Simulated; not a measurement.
**Relaxing iridium (hcp)**

Theory: DFT, BLYP, plane waves (420 eV) with PAW, scalar-relativistic. The PAW files were generated under PBE, with cores re-solved for the functional.

k-point mesh 13×13×7, Fermi-Dirac smearing 0.1 eV, no spin polarisation. Cell and atoms relax.

Starting structure:

```yaml
crystal:
  lattice:
    - [2.7148619862, 0.0, 0.0]
    - [-1.3574309931, 2.3511394478, 0.0]
    - [0.0, 0.0, 4.4333696235]
  atoms:
    - { symbol: Ir, position: [0.3333333333, 0.6666666667, 0.25] }
    - { symbol: Ir, position: [0.6666666667, 0.3333333333, 0.75] }
hamiltonian:
  xc: blyp
  pseudopotentials:
    kind: paw
    paw:
      Ir: "pseudopotentials/Ir.paw"
basis:
  ecutwfc: 420
  fft_grid_basis: typed
kpoints:
  mp_grid: { grid: [13, 13, 7], shift: [0, 0, 0] }
magnetization:
  spin_polarized: false
scf:
  occupations: { method: fermi_dirac, width: 0.1 }
relax:
  max_steps: 60
  f_tol: 0.01
  cell: {}
```

Q: The pressure at the start is 28.6 GPa. By how much does the volume change?

A: From 14.15 to 15.34 Å³ per atom, 8.4 %. The final cell has a = 2.796 Å, c = 4.530 Å (c/a = 1.620).

Q: How much energy does the relaxation gain?

A: 98.0 meV per atom.

Path of the relaxation (the plane waves are chosen anew near the end, which can shift the energy a little):

```tsv
step	E − E(final) (meV/atom)	V (Å³/atom)	P (GPa)	max force (eV/Å)
0	98.04	14.149	28.56	0.000
1	45.64	16.266	-14.54	0.000
2	1.80	15.485	-2.68	0.000
3	0.50	15.360	-0.40	0.000
4	0.46	15.338	0.01	0.000
5	0.00	15.338	0.01	0.000
```

The BLYP relaxation behind this (2 atoms in its input) took 6.6 s (wall time) on 2 threads of Arm Neoverse V1. The host was shared, and the program was a development build.
